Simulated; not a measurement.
Method: DFT PBE, scalar-relativistic, plane waves, PAW. All cells share a 420 eV cutoff and Γ-centred k meshes spaced at most about 0.3 Å⁻¹ (about 0.25 or finer for metals, 2π included). Spin is collinear.

Each guess is relaxed in cell and atoms at zero pressure, on a coarse mesh first where it starts far from rest and then on a converged one. The steps can't lower the symmetry of the start, but it can rise. Energies are static (0 K, no zero-point motion).

Two unrelaxed guesses for V2Te6Mo:

A. (collinear spin from parallel moments)

```
CELL_PARAMETERS angstrom
3.71380 0.00000 0.00000
-1.85690 3.21625 0.00000
0.00000 0.00000 21.19200
ATOMIC_POSITIONS crystal
V 0.00000 0.00000 0.66667
V 0.00000 0.00000 0.33333
Te 0.66667 0.33333 0.91808
Te 0.66667 0.33333 0.25141
Te 0.66667 0.33333 0.58474
Te 0.33333 0.66667 0.74859
Te 0.33333 0.66667 0.08192
Te 0.33333 0.66667 0.41526
Mo 0.00000 0.00000 0.00000
```

B. (collinear spin from parallel moments)

```
CELL_PARAMETERS angstrom
3.20719 0.00000 0.00000
-1.60359 2.77750 0.00000
0.00000 0.00000 28.41588
ATOMIC_POSITIONS crystal
V 0.00000 0.00000 0.76769
V 0.00000 0.00000 0.23231
Te 0.00000 0.00000 0.94324
Te 0.33333 0.66667 0.71101
Te 0.33333 0.66667 0.17560
Te 0.33333 0.66667 0.82440
Te 0.33333 0.66667 0.28899
Te 0.00000 0.00000 0.05676
Mo 0.33333 0.66667 0.00000
```

Question: Which guess leads to the lower structure, and by how much?

Answer: B ends lower, by 58 meV/atom. A: P-3m1 at 28.1 Å³/atom → P-3m1 at 27.7 Å³/atom; B: P-6m2 at 28.1 Å³/atom → P-6m2 at 32.3 Å³/atom. Counting Te atoms around Mo and V (those within 1.25 times the shortest such distance or 1.15 times the sum of covalent radii, 1.27 where that leaves under three), the end of A and the end of B both have V 6, Mo 6. End of A. Conventional cell: a = 3.576 Å, c = 22.547 Å. Around V lie 6 Te at 2.70 Å; Te on its first site is surrounded by 3 Mo at 2.76 Å; around Mo lie 6 Te at 2.76 Å; 2 more sites not described. End of B. Conventional cell: a = 3.587 Å, c = 26.057 Å. V has 6 Te at 2.71–2.72 Å; Te on its first site has 3 Mo at 2.74 Å; Mo has 6 Te at 2.74 Å; 2 more sites not described.

Cells without such a test can be saddle points. Shaken at random and relaxed again, the end of B came back. Weakly bound directions are ill-defined at this level, which has no dispersion term (P-6m2, P-3m1), and this can change margins and order among such cells. Spin–orbit coupling, which can matter for Te, is left out. Another magnetic order may lie lower.
